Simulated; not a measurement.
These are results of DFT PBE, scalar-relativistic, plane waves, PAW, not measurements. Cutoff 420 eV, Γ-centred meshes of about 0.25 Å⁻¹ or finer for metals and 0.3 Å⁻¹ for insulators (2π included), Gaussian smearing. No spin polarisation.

All energies are static (0 K, no zero-point motion).

Two forms of Zr₂BeMo₃ were relaxed alike.

A.

```xyz
6
Lattice="3.7020 0.0000 0.0000 0.0000 3.7020 0.0000 0.0000 0.0000 7.6508" Properties=species:S:1:pos:R:3 pbc="T T T"
Zr    1.8510    1.8510    2.7766
Zr    0.0000    0.0000    5.0669
Be    1.8510    1.8510    5.7596
Mo    1.8510    0.0000    7.5139
Mo    0.0000    1.8510    7.5139
Mo    0.0000    0.0000    1.9722
```

B.

```xyz
6
Lattice="3.2332 0.0000 0.0000 0.0000 3.2332 0.0000 0.0000 0.0000 10.0154" Properties=species:S:1:pos:R:3 pbc="T T T"
Zr    0.0000    1.6166    7.6301
Zr    1.6166    0.0000    2.3853
Be    0.0000    0.0000    0.0000
Mo    1.6166    1.6166    0.0000
Mo    0.0000    1.6166    4.3109
Mo    1.6166    0.0000    5.7046
```

Question: Which would you expect to be lower, and how large is the difference?

Answer: A is lower, by 106 meV/atom. A has space group P4mm (No. 99), 17.5 Å³/atom and no gap on its mesh; B has space group P-4m2 (No. 115), 17.4 Å³/atom and no gap. Counting all near atoms (those within 1.25 times the shortest distance at each site; a plus sign parts nearer from farther groups; a slash parts the counts of unlike sites), A has Zr 5/4+5, Be 8+1, Mo 8+1/10 and B has Zr 13, Be 4, Mo 4/4+9. Even the lower one lies +0.13 eV/atom against the reference forms of the elements (uncorrected), so neither is stable at this level. In A, around Zr on its first site lie 4 Mo at 2.74 Å, 1 Be at 2.98 Å, 4 Mo at 3.45 Å, 4 Zr at 3.48 Å and 4 Zr at 3.70 Å; Be has 4 Mo at 2.55 Å, 4 Zr at 2.71 Å and 1 Zr at 2.98 Å; around Mo on a site of symmetry 2mm lie 2 Be at 2.55 Å, 4 Mo at 2.62 Å, 2 Mo at 2.81 Å, 2 Zr at 3.07 Å and 2 Zr at 3.45 Å; 2 more sites not described. In B, Zr is surrounded by 2 Be at 2.88 Å, 6 Mo at 2.88–2.99 Å, 4 Zr at 3.23 Å and 1 Mo at 3.32 Å; Be has 4 Mo at 2.29 Å and 4 Zr at 2.88 Å; around Mo on a site of symmetry -4m2 lie 4 Be at 2.29 Å, 4 Zr at 2.88 Å and 4 Mo at 3.23 Å; 1 more site not described. Both come from trial cells of a structure search, whose lowest cell (Amm2, 16.9 Å³/atom) lies 93 meV/atom below the lower of the two.

Trial moments fell under 0.15 μB along the way in P4mm and P-4m2; another start might hold them. With atoms moved at random, A (by 93 meV/atom) fell into a lower structure. B had no clear such test and can be a saddle point. Some candidate types were left out of the draw beforehand, so a known form may be missing.

Wall time of the runs, where recorded: PBE single point (2 runs, 6 atoms), 36 to 46 s each on one thread; PBE cell relaxation (3 runs, 6 atoms), 2.5 to 6.7 min each on one thread; PBE phonon run, 9.7 min on 3 threads. They ran on Arm Neoverse V1. Launch command of the longest: `dft run input.yaml --threads 3 --pin off --max-ram 7680MiB --backend cpu --events-out ev --progress --plain --runs-dir out`. The times give a sense of scale, and aren't a controlled comparison. The hosts were shared with other jobs. The program was a development build.
